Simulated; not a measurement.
## Calculated with an electronic-structure code: YAgSb₂, relaxation

Input:

```yaml
crystal:
  lattice:
    - [4.316973, 0.0, 0.0]
    - [0.0, 4.316973, 0.0]
    - [0.0, 0.0, 10.580409]
  atoms:
    - { symbol: "Y", position: [0.25, 0.25, 0.2651], spin: 3.0 }
    - { symbol: "Y", position: [0.75, 0.75, 0.7349], spin: 3.0 }
    - { symbol: Sb, position: [0.25, 0.25, 0.8148], spin: 2.0 }
    - { symbol: Sb, position: [0.75, 0.75, 0.1852], spin: 3.0 }
    - { symbol: Ag, position: [0.75, 0.25, 0.0], spin: 1.0 }
    - { symbol: Ag, position: [0.25, 0.75, 0.0], spin: 3.0 }
    - { symbol: Sb, position: [0.75, 0.25, 0.5], spin: 2.0 }
    - { symbol: Sb, position: [0.25, 0.75, 0.5], spin: 2.0 }
  symmetry: { tolerance: 0.0003 }
kpoints:
  mp_grid: { grid: [4, 4, 2], shift: [0, 0, 0] }
magnetization:
  spin_polarized: true
scf:
  occupations: { method: tetrahedron_uncorrected }
hamiltonian:
  pseudopotentials: { kind: paw }
  xc: pbe
basis:
  ecutwfc: 420
  xc_grid: 2
output:
  forces: true
  stress: true
  eigenvalues: true
relax:
  max_steps: 40
  cell: {}
```

Launch command:

```bash
dft run input.yaml --threads 1 --pin off --max-ram 2560MiB --backend cpu --events-out ev --progress --plain --runs-dir out
```

Origin of the cell: a known structure type with other elements, at an estimated volume, so it need not be a known compound.

Output (shortened):

```
Warning: relax: with tetrahedron occupations the Hellmann–Feynman forces and the energy need not agree along the walk (scf.occupations.method in the input reference, under Limitations); prefe […]
band count auto-derived: 86 (N_el = 120.0; filled up to band 60; 84 by the electrons, moments and atoms)
Pseudopotentials: kind: paw
Pseudopotential: Y, paw, valence charge 11, recommended cutoff 420 eV (normal), Y.paw
Pseudopotential: Sb, paw, valence charge 15, recommended cutoff 420 eV (normal), Sb.paw
Pseudopotential: Ag, paw, valence charge 19, recommended cutoff 420 eV (normal), Ag.paw
Functional definition: PBE
  exchange = pbe_x(kappa = kappa, mu = beta*pi^2/3)
  correlation = pbe_c(beta = beta)
Crystal: 8 atoms, lattice volume = 197.179 Å³
Basis set: ecut = 420 eV, 3819 PW (Γ), exchange–correlation on 60×60×144 points (8 copies of the dense FFT grid, shifted against one another)
Bands: 86, of which v1, the nominal top of the filled ones, is band 60 counted from 1 (59 counted from 0)
[… 11 lines left out …]
Initial density: superposition of atomic densities (chi_scale 0.1, normalization cell, long waves kept (reshape's long-wave potential 0.21 eV rms))
Starting moments: Σ|m| = 19 μB on 8 of 8 sites
Functional: x = pbe(κ = 0.804, μ = 0.219515), c = pbe(β = 0.066725)
SCF iter   1: F=—  HF=-48820.530529 eV  Δρ=1.47e-1  dr2=7.64e1  dr2_m=2.45e1  M=3.117 μB ∫|m|=3.199 μB  defer=122
SCF iter   2: F=—  HF=-48818.404276 eV  Δρ=9.59e-2  dr2=5.91e0  dr2_m=1.54e1  M=0.535 μB ∫|m|=0.852 μB  defer=465
SCF iter   3: F=—  HF=-48819.850439 eV  Δρ=6.75e-2  dr2=2.85e0  dr2_m=7.88e0  M=0.294 μB ∫|m|=0.588 μB  defer=460
SCF iter   4: F=—  HF=-48820.412010 eV  Δρ=4.82e-2  dr2=3.27e-1  dr2_m=4.00e0  M=0.193 μB ∫|m|=0.423 μB  defer=462
SCF iter   5: F=—  HF=-48820.856104 eV  Δρ=3.38e-2  dr2=7.71e-2  dr2_m=2.02e0  M=0.140 μB ∫|m|=0.323 μB  defer=457
SCF iter   6: F=—  HF=-48821.095956 eV  Δρ=2.40e-2  dr2=2.84e-2  dr2_m=1.02e0  M=0.101 μB ∫|m|=0.250 μB  defer=457
SCF iter   7: F=—  HF=-48821.223912 eV  Δρ=1.71e-2  dr2=1.90e-2  dr2_m=5.18e-1  M=0.073 μB ∫|m|=0.193 μB  defer=457
SCF iter   8: F=—  HF=-48821.357655 eV  Δρ=5.24e-4  dr2=5.79e-3  dr2_m=3.04e-4  M=0.001 μB ∫|m|=0.029 μB  defer=457
SCF iter   9: F=—  HF=-48821.357574 eV  Δρ=2.59e-4  dr2=2.67e-3  dr2_m=4.57e-5  M=0.000 μB ∫|m|=0.014 μB  defer=457
SCF iter  10: F=—  HF=-48821.357390 eV  Δρ=1.57e-4  dr2=7.05e-4  dr2_m=1.28e-6  M=-0.000 μB ∫|m|=0.001 μB  defer=459
SCF iter  11: F=—  HF=-48821.357293 eV  Δρ=7.09e-5  dr2=4.23e-5  dr2_m=6.51e-6  M=-0.000 μB ∫|m|=0.004 μB  defer=459
SCF iter  12: F=—  HF=-48821.357300 eV  Δρ=1.25e-5  dr2=2.21e-6  dr2_m=8.72e-8  M=-0.000 μB ∫|m|=0.001 μB  defer=459
SCF iter  13: F=—  HF=-48821.357300 eV  Δρ=6.79e-6  dr2=4.18e-7  dr2_m=4.15e-9  M=0.000 μB ∫|m|=0.000 μB  defer=459
SCF iter  14: F=-48821.357300 eV  HF=-48821.357300 eV  Δρ=3.45e-6  dr2=6.50e-8  dr2_m=4.30e-9  M=0.000 μB ∫|m|=0.000 μB
SCF iter  15: F=-48821.357300 eV  HF=-48821.357300 eV  Δρ=8.24e-7  dr2=3.30e-9  dr2_m=5.33e-10  M=0.000 μB ∫|m|=0.000 μB
SCF iter  16: F=-48821.357300 eV  HF=-48821.357300 eV  Δρ=1.31e-7  dr2=8.97e-11  dr2_m=1.53e-11  M=0.000 μB ∫|m|=0.000 μB
relax step   1: F+E_penalty+E_count = -48821.357300 eV  Δ(F+E_penalty+E_count) = +0.000e0 eV  max|allowed force component| = 1.138e-1 eV/Å  Δτ_max = 0.0000 Å  P = +0.001 GPa  Ω = 197.179 Å³ […]
relax step   2: F+E_penalty+E_count = -48821.356578 eV  Δ(F+E_penalty+E_count) = +7.220e-4 eV  max|allowed force component| = 1.898e-1 eV/Å  Δτ_max = 0.0593 Å  P = -0.066 GPa  Ω = 198.485 Å³ […]
relax step   3: F+E_penalty+E_count = -48821.366125 eV  Δ(F+E_penalty+E_count) = -8.824e-3 eV  max|allowed force component| = 1.118e-2 eV/Å  Δτ_max = 0.0229 Å  P = +0.017 GPa  Ω = 197.537 Å³ […]
relax step   4: F+E_penalty+E_count = -48821.366294 eV  Δ(F+E_penalty+E_count) = -1.693e-4 eV  max|allowed force component| = 5.290e-3 eV/Å  Δτ_max = 0.0021 Å  P = +0.022 GPa  Ω = 197.607 Å³ […]
relax step   5: F+E_penalty+E_count = -48821.366432 eV  Δ(F+E_penalty+E_count) = -1.382e-4 eV  max|allowed force component| = 5.286e-3 eV/Å  Δτ_max = 0.0000 Å  P = +0.022 GPa  Ω = 197.607 Å³  stress off target by 3.35e-2 GPa […]
the starting moments were not kept: the SCF closed with an absolute magnetisation of 1.9e-7 μB, where they sum to 19 μB in size (8 sites). That is at most 0.1 of that sum. Measured as dr2_m m […]
SCF 5 converged in 6 iterations: F = -48821.366432 eV  dr2 = 3.20e-11
basis re-selected at this cell: Δ(F+E_penalty+E_count) = -1.382e-4 eV, ΔP = -0.001 GPa vs the last step (what re-selecting the basis moved, of the pressure what is left beyond the Pulay corre […]
SCF converged after 6 iterations
Magnetization: 0.0000 μB (60.0000 up, 60.0000 down)
Absolute magnetization: 0.0000 μB (∫|ρ↑−ρ↓|, with the PAW one-centre terms)
Spin contamination: 0.0000 ħ² per cell (⟨S²⟩ above its minimum at these occupations)
Per-site moments (μB) at R_I (Å): [(1.541e-8, 1.304128), (1.497e-8, 1.304128), (-2.153e-8, 1.198177), (-1.970e-8, 1.198177), (-3.125e-9, 1.198177), (-2.946e-9, 1.198177), (-3.499e-9, 1.255009), (-2.904e-9, 1.255009)]
Free energy (F): -48821.366432 eV
Harris-Foulkes:  -48821.366432 eV  (|F-HF|=2.91e-11)
Internal energy: -48821.358422 eV  (E = F + TS)
E sigma→0 (E₀):  -48821.366432 eV
Entropy (-TS):   -0.008010 eV (-1.001 meV/atom)
Fermi energy:    12.572704 eV
--- Per-component energies (eV) ---
  E_band       = -1351.394558
  E_kinetic    = 2495.844419
  E_local      = -14326.489497  (includes V_loc(G=0)·N_el)
  E_nonlocal   = 1711.723000
  E_hartree    = 6470.207718
  E_xc         = -1273.109882
  E_vxc        = -1257.349656  (∫ρ·V_xc dr)
  E_paw        = -31760.880086  (= ΣΔE_a)
  E_vpaw       = -2915.539012  (= ΣTr[D̂ρ^β])
  E_aug_tail   = 0.000617  (compensation charges beyond the density's cutoff)
  E_ewald      = -12138.654712
  E_smearing   = -0.008010  (= −TS)
  Σ components = -48821.366432   (vs F -48821.366432, Δ=0.00e0)
--- Forces (eV/Å), atoms counted from 1 ---
  atom   1  Y      0.000000     0.000000     0.001906
  atom   2  Y      0.000000     0.000000    -0.001906
  atom   3  Sb     0.000000     0.000000    -0.005286
  atom   4  Sb     0.000000     0.000000     0.005285
  atom   5  Ag     0.000000     0.000000    -0.000000
  atom   6  Ag     0.000000     0.000000    -0.000000
  atom   7  Sb     0.000000     0.000000     0.000000
  atom   8  Sb     0.000000     0.000000     0.000000
  max |Σ_I F_I| component: 3.84e-8 eV/Å
--- Stress (GPa, compression-positive) ---
        0.015655       0.000000       0.000000
        0.000000       0.015655       0.000000
        0.000000       0.000000       0.033484
  P = ⅓ Tr σ = 0.0216 GPa (0.216 kbar)
--- Relaxed structure (4 steps of the walk, 3 accepted, 1 SCFs on fresh bases) ---
  F+E_penalty+E_count = -48821.366432 eV   max|allowed force component| = 5.286e-3 eV/Å   (the final SCF, on the basis selected at the relaxed cell)
  cell:  # Å, volume = 197.6071 Å³
    - [4.302667, 0.0, 0.0]
    - [0.0, 4.302667, 0.0]
    - [0.0, 0.0, 10.673994]
  atoms:
    - { symbol: Y, position: [0.25, 0.25, 0.263364] }
    - { symbol: Y, position: [0.75, 0.750000, 0.736636] }
    - { symbol: Sb, position: [0.25, 0.25, 0.817160] }
    - { symbol: Sb, position: [0.75, 0.750000, 0.182840] }
    - { symbol: Ag, position: [0.75, 0.25, 3.149e-9] }
    - { symbol: Ag, position: [0.25, 0.750000, 3.401e-9] }
    - { symbol: Sb, position: [0.75, 0.25, 0.500000] }
    - { symbol: Sb, position: [0.25, 0.750000, 0.500000] }
```

Caveats: a starting moment was lost; forces and stress under tetrahedra may miss the slope of the energy; no spin-orbit coupling, though heavy elements are present; the k mesh is coarse if the cell is a metal; the relaxation held the start's symmetry, so the end may be a saddle point.

Time: 2.2 min on 1 thread of Intel(R) Xeon(R) 6975P-C (Granite Rapids), on a shared host, peak memory 0.78 GiB, from the program's own first density.
